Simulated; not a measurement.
## An O vacancy in cuprite Ag2O, 47 atoms, charge 0

Level of theory: DFT, PBEsol, PAW, plane waves.

Command:

```sh
dft run in.yaml --threads 8 --pin off --max-ram 118750MiB --runs-dir r --events-out ev --progress --plain --backend cuda --devices 0,
```

The input less its lattice and atoms:

```yaml
crystal:
  symmetry: { detect: false }
kpoints:
  mp_grid: { grid: [1, 1, 1], shift: [0.25, 0.25, 0.25] }
hamiltonian:
  xc: pbesol
scf:
  occupations: { method: fermi_dirac, width: 0.01 }
relax:
  f_tol: 0.03
  max_steps: 80
  escape_saddle: false
  adjacent_minimum: "off"
output:
  forces: true
  eigenvalues: true
  populations: true
```

Start:

```
Ag O
1.0
     9.41490    0.00000    0.00000
     0.00000    9.41490    0.00000
     0.00000    0.00000    9.41490
Ag O
32 15
Direct
  0.12767 0.12681 0.12608
  0.12763 0.12723 0.62897
  0.12709 0.62699 0.12318
  0.12346 0.62354 0.62763
  0.62389 0.12792 0.11735
  0.62754 0.12690 0.62870
  0.62216 0.62864 0.12114
  0.62603 0.62688 0.62377
  0.37307 0.37583 0.12248
  0.37647 0.37427 0.62170
  0.37450 0.87562 0.12140
  0.37463 0.87293 0.62793
  0.87601 0.37170 0.12609
  0.87226 0.37597 0.62458
  0.87267 0.87548 0.13000
  0.87268 0.87365 0.62496
  0.37705 0.12660 0.37744
  0.37202 0.12311 0.87815
  0.38040 0.62412 0.37668
  0.37882 0.62370 0.87470
  0.87430 0.12405 0.37364
  0.87373 0.12202 0.87948
  0.87265 0.62654 0.37775
  0.87565 0.62656 0.87375
  0.12642 0.37462 0.37522
  0.12315 0.37642 0.87415
  0.12369 0.87550 0.37532
  0.12268 0.87299 0.87340
  0.62370 0.37691 0.37903
  0.62487 0.37385 0.87462
  0.62569 0.87834 0.37530
  0.62262 0.87693 0.87651
  0.00081 0.99794 0.00233
  0.99700 0.99885 0.50127
  0.00003 0.50119 0.00039
  0.00216 0.49973 0.50177
  0.49997 0.00076 0.00101
  0.49817 0.00335 0.50023
  0.50014 0.50013 0.00076
  0.25297 0.24670 0.25221
  0.25313 0.24856 0.75192
  0.25152 0.74801 0.24935
  0.24808 0.75172 0.75000
  0.75077 0.24597 0.25091
  0.74837 0.25051 0.74941
  0.74905 0.74982 0.25214
  0.74630 0.75004 0.74534
```

Steps:

```
 step  energy less the first (eV)  largest force component (eV/Å)
start                       0.000                           1.670
    1                      -1.325                           0.862
    2                      -1.656                           0.527
    3                      -1.738                           0.055
    4                      -1.750                           0.040
    5                      -1.756                           0.030
    6                      -1.766                           0.078
    7                      -1.775                           0.047
    8                      -1.780                           0.020
```

A structure on the way, about -1.66 eV from the start:

```xyz
47
Lattice="9.4149 0.0000 0.0000 0.0000 9.4149 0.0000 0.0000 0.0000 9.4149" Properties=species:S:1:pos:R:3 pbc="T T T"
Ag    1.1882    1.1777    1.1826
Ag    1.2185    1.2204    5.8913
Ag    1.2262    5.8812    1.2129
Ag    1.1927    5.8576    5.8820
Ag    5.8806    1.2323    1.1928
Ag    5.8708    1.2038    5.8841
Ag    5.8556    5.8908    1.1901
Ag    5.6675    5.6716    5.6557
Ag    3.5282    3.5419    1.1775
Ag    3.7635    3.7578    5.6460
Ag    3.5411    8.1919    1.2141
Ag    3.5476    8.2129    5.8886
Ag    8.2056    3.5348    1.2196
Ag    8.2082    3.5491    5.8822
Ag    8.2273    8.2392    1.2023
Ag    8.1864    8.1959    5.8754
Ag    3.5447    1.2045    3.5549
Ag    3.5287    1.2180    8.2076
Ag    3.7780    5.6583    3.7582
Ag    3.5537    5.8833    8.2049
Ag    8.1963    1.2082    3.5427
Ag    8.2225    1.1683    8.2611
Ag    8.2021    5.8790    3.5669
Ag    8.1945    5.8843    8.1919
Ag    1.1968    3.5331    3.5394
Ag    1.2145    3.5544    8.1925
Ag    1.2150    8.1918    3.5479
Ag    1.1568    8.2251    8.2379
Ag    5.6700    3.7614    3.7735
Ag    5.8820    3.5437    8.2249
Ag    5.8777    8.2299    3.5576
Ag    5.8623    8.1999    8.1964
O     9.4113    9.4055    0.0184
O     9.4140    9.4132    4.7216
O     9.4116    4.7199    0.0008
O     9.4139    4.6981    4.7056
O     4.7040    0.0032    0.0029
O     4.7011    0.0068    4.7205
O     4.7034    4.7098    9.4077
O     2.3713    2.3565    2.3624
O     2.4854    2.4850    6.9414
O     2.4841    6.9326    2.4840
O     2.3458    7.0580    7.0584
O     6.9449    2.4704    2.4794
O     7.0617    2.3524    7.0678
O     7.0444    7.0560    2.3702
O     6.9203    6.9362    6.9280
```

End:

```
Ag O
1.0
     9.41490    0.00000    0.00000
     0.00000    9.41490    0.00000
     0.00000    0.00000    9.41490
Ag O
32 15
Direct
  0.09932 0.09639 0.09686
  0.13344 0.13436 0.61190
  0.13526 0.61262 0.13499
  0.15569 0.61447 0.61552
  0.61150 0.13561 0.13470
  0.61543 0.15754 0.61822
  0.61671 0.61875 0.15879
  0.61588 0.61503 0.61904
  0.35682 0.35740 0.11334
  0.40988 0.41058 0.61955
  0.37750 0.86698 0.13234
  0.38558 0.88507 0.62580
  0.86594 0.37819 0.13251
  0.88402 0.38542 0.62667
  0.85948 0.85883 0.12136
  0.87697 0.87702 0.62494
  0.35448 0.11585 0.35601
  0.37702 0.13233 0.86557
  0.41190 0.62188 0.41157
  0.38881 0.62516 0.88445
  0.86483 0.13302 0.37758
  0.86023 0.11702 0.85968
  0.88324 0.62668 0.38872
  0.87760 0.62452 0.87781
  0.11205 0.35588 0.35520
  0.13247 0.37679 0.86613
  0.13184 0.86634 0.37679
  0.12039 0.85578 0.85870
  0.62072 0.41161 0.41171
  0.62743 0.38741 0.88698
  0.62367 0.88805 0.38893
  0.62539 0.87697 0.87778
  0.97380 0.96935 0.97264
  0.00129 0.00231 0.49296
  0.00332 0.49364 0.00278
  0.01935 0.49447 0.49553
  0.49396 0.00289 0.00193
  0.49275 0.02443 0.49730
  0.49756 0.49722 0.02312
  0.22201 0.22391 0.22088
  0.26561 0.26580 0.72939
  0.26687 0.73083 0.26641
  0.27108 0.74561 0.74703
  0.72955 0.26734 0.26618
  0.74884 0.26895 0.75092
  0.74724 0.75140 0.27374
  0.74899 0.74825 0.74918
```

The run converged.

Time: 9.1 s of wall time on one NVIDIA GB300 with 8 processor threads, on a host shared with other runs; peak host memory 1.9 GiB.

How much energy did the relaxation gain, and which atom moved most?

1.78 eV in 8 steps, from a start with small random displacements; atom 1 (Ag) moved 0.48 Å, the median atom 0.19 Å (drift of the whole cell removed).
